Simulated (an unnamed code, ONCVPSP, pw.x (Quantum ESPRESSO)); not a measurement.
silver (Ag): does the ONCV potential hold in the solid?

Ag, optimised norm-conserving Vanderbilt (ONCV), made with ONCVPSP 4.0.1.1 (patched build) (PBE, scalar-relativistic). Core [Kr], reference 4d10 5s1. Waves: 5s: rc 2.75 bohr, ncon 3, nbas 6, qcut 2.2 1/bohr, 2 projectors, debl 0.5 Ha; p scattering state at 0.24 Ha: rc 2.70 bohr, ncon 4, nbas 9, qcut 2.9 1/bohr, 2 projectors, debl 1.4 Ha; 4d: rc 1.50 bohr, ncon 3, nbas 7, qcut 10.1 1/bohr, 2 projectors, debl 4 Ha. Local part: polynomial inside 1.35 bohr (lpopt 5, dvloc0 6 Ha). Core correction: Teter function, fcfact 2.75, rcfact 1.8.

In the p channel the program set the typed energies aside and used 0.050, 1.450 Ha.

Atomic tests: cutoffs needed: 32 Ha and 38 Ha (the cutoffs (Ha) at which the residual kinetic energy of the hardest occupied pseudo-wave falls to 1 and 0.1 mHa per electron); ghost test: no bound ghost flagged; GHOST(+) flagged for s at 26.2 eV, p at 81.3 eV; configuration tests: 1 of 4 tests not solved or not reliable.

Crystal test: diamond Ag in pw.x 7.5, no spin, 8³ k-points, Fermi–Dirac smearing 0.01 Ry, cutoffs 90/360 Ry. The reference is all-electron LAPW (unnamed code) with the same functional, mesh and smearing; V0 and B0 come from Birch–Murnaghan fits to the pressures at five volumes. Errors are pseudo minus all-electron; Δ is the rms difference of the E(V) curves that follow from these fits, minima aligned, over ±6 % about the mean V0. Mesh and smearing are coarse, so the numbers serve the comparison and aren't converged zero-temperature values; the lattice is a test structure that the element need not adopt.

```csv
V (Å³/atom),P all-electron (GPa),P pseudo (GPa)
28.561,1.75,2.73
29.312,0.79,1.66
30.064,-0.02,0.75
30.816,-0.71,-0.01
31.567,-1.30,-0.66
```

All-electron: a0 = 6.217 Å (V0 = 30.04 Å³/atom), B0 = 30.1 GPa.

Pseudopotential: mean pressure error (GPa): +0.79; a0 (Å): 6.269; a0 error (%): +0.83; B0 error (%): -4.2; Δ (meV/atom): 4.9. The largest radius (2.75 bohr) exceeds half the bond length (2.54 bohr), so the spheres overlap, which is one possible source of error among others. This is a poor potential for the solid. The generator flags a localised state at positive energy (s at 26 eV). Atomic configuration tests: 1 of 4 tests not solved or not reliable.

Question: At the middle volume, how do free energy and pressure move when the wave cutoff is lowered (ecutrho kept at four times it)?

Answer:

```csv
cutoff (Ry),shift of F (meV/atom),shift of P (GPa)
40,+9361.2,-165.45
54,+1414.1,-39.95
72,+68.0,-3.30
```

The run at the middle volume (29 k-points, 9 iterations) took about 73 s on one core of a shared host (Neoverse-V1, 32 threads, 247 GiB, load 15).
